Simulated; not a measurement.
input.yaml

```yaml
crystal:
  lattice:
    - [0.0, 2.0455810654, 2.0455810654]
    - [2.0455810654, 0.0, 2.0455810654]
    - [2.0455810654, 2.0455810654, 0.0]
  atoms:
    - { symbol: W, position: [0.0, 0.0, 0.0] }
hamiltonian:
  xc: pbe
  pseudopotentials:
    kind: paw
    paw:
      W: "pseudopotentials/W.paw"
basis:
  ecutwfc: 420
  fft_grid_basis: typed
kpoints:
  mp_grid: { grid: [22, 22, 22], shift: [0, 0, 0] }
magnetization:
  spin_polarized: false
scf:
  occupations: { method: fermi_dirac, width: 0.1 }
output:
  stress: true
```

Output

```
Engine: dft, x86_64-unknown-linux-gnu
Pseudopotentials: kind: paw
Pseudopotential: W, paw, valence charge 14, recommended cutoff 420 eV (normal) 
Functional definition: PBE
  parameter kappa = 0.804
  parameter beta = 0.06672455060314922
  exchange = pbe_x(kappa = kappa, mu = beta*pi^2/3)
  correlation = pbe_c(beta = beta)
Crystal: 1 atoms, lattice volume = 17.119 Å³
Basis set: ecut = 420 eV, 331 PW (Γ)
Bands: 11, of which v1, the nominal top of the filled ones, is band 7 counted from 1 (6 counted from 0)
Symmetry: 48 space group operations
Space group: Fm-3m (ITA 225), of the structure as read, at distance tolerance 2.6e-5 Å
k-points: 328 of 10648
Non-local potential: W, projectors of the file, l = 0: 3, l = 1: 2, l = 2: 2, l = 3: 1
PAW form: soft (Blöchl's): semilocal exchange-correlation on the pseudo side does not see the compensation charge
PAW one-centre angular grid: W, 590 points (default); XC on 64 Gauss nodes
Initial density: superposition of atomic densities (neutral atoms: chi_scale 0, normalization atom), corrected by the library's trained network
Initial wavefunctions: pseudopotential atomic-orbital guess
Functional: x = pbe(κ = 0.804, μ = 0.2195149727645171), c = pbe(β = 0.06672455060314922)
SCF iter   1: F=—  HF=-10384.338044 eV  |F-HF|=—  |Δ(HF+E_count)|=         —  Δρ=2.41e-3  dr2=7.50e-4  ethr=1.77e-3  ⟨swp⟩=5.0  Hψ=19307  notcnv=0
SCF iter   2: F=—  HF=-10384.337758 eV  |F-HF|=—  |Δ(HF+E_count)|=   2.86e-4  Δρ=9.19e-4  dr2=6.82e-5  ethr=5.36e-6  ⟨swp⟩=2.0  Hψ=7279  notcnv=0
SCF iter   3: F=—  HF=-10384.337779 eV  |F-HF|=—  |Δ(HF+E_count)|=   2.06e-5  Δρ=2.55e-4  dr2=3.77e-6  ethr=4.87e-7  ⟨swp⟩=2.0  Hψ=5242  notcnv=0
iter 4 did not close the SCF: its close was put off for the readings that it lacked (scf_convergence_deferred on its scf_iter line)
SCF iter   4: F=-10384.337782 eV  HF=-10384.337782 eV  |F-HF|=8.89e-9  |Δ(HF+E_count)|=   2.77e-6  Δρ=1.60e-5  dr2=2.23e-8  ethr=2.69e-8  ⟨swp⟩=2.0  Hψ=5437  notcnv=0
iter 5 did not close the SCF: its close was put off for the readings that it lacked (scf_convergence_deferred on its scf_iter line)
SCF iter   5: F=-10384.337782 eV  HF=-10384.337782 eV  |F-HF|=3.20e-10  |Δ(HF+E_count)|=   2.02e-9  Δρ=3.86e-6  dr2=7.47e-10  ethr=1.59e-10  ⟨swp⟩=2.0  Hψ=5612  notcnv=0
SCF iter   6: F=-10384.337782 eV  HF=-10384.337782 eV  |F-HF|=1.82e-12  |Δ(HF+E_count)|=  5.02e-10  Δρ=2.92e-7  dr2=3.92e-12  ethr=5.34e-12  ⟨swp⟩=1.2  Hψ=9731  notcnv=0
SCF 1 converged in 6 iterations: F = -10384.337782 eV  dr2 = 3.92e-12
SCF converged after 6 iterations
Free energy (F): -10384.337782 eV
Harris-Foulkes:  -10384.337782 eV  (|F-HF|=1.82e-12)
Internal energy: -10384.295678 eV  (E = F + TS)
E sigma→0 (E₀):  -10384.316730 eV
Entropy (-TS):   -0.042104 eV (-42.104 meV/atom)
Fermi energy:    20.295352 eV
--- Per-component energies (eV) ---
  E_band       = -105.987681
  E_kinetic    = 447.178959
  E_local      = -653.281423  (includes V_loc(G=0)·N_el)
  E_nonlocal   = 0.543238
  E_hartree    = 230.765105
  E_xc         = -265.779664
  E_vxc        = -237.262460  (∫ρ·V_xc dr)
  E_paw        = -8562.264576  (= ΣΔE_a)
  E_vpaw       = -124.696183  (= ΣTr[D̂ρ^β])
  E_aug_tail   = -0.000054  (compensation charges beyond the density's cutoff)
  E_ewald      = -1581.457263
  E_smearing   = -0.042104  (= −TS)
  E_closure    = 0.000000  (closes the sum)
  Σ components = -10384.337782   (vs F -10384.337782, Δ=0.00e0)
--- Stress (GPa, compression-positive) ---
      -10.336748       0.000000       0.000000
       -0.000000     -10.336748      -0.000000
       -0.000000      -0.000000     -10.336748
  P = ⅓ Tr σ = -10.3367 GPa (-103.367 kbar)
```

Timing: the PBE equation of state behind this took 6 s of wall time on one thread (processor not recorded). The program was a development build.
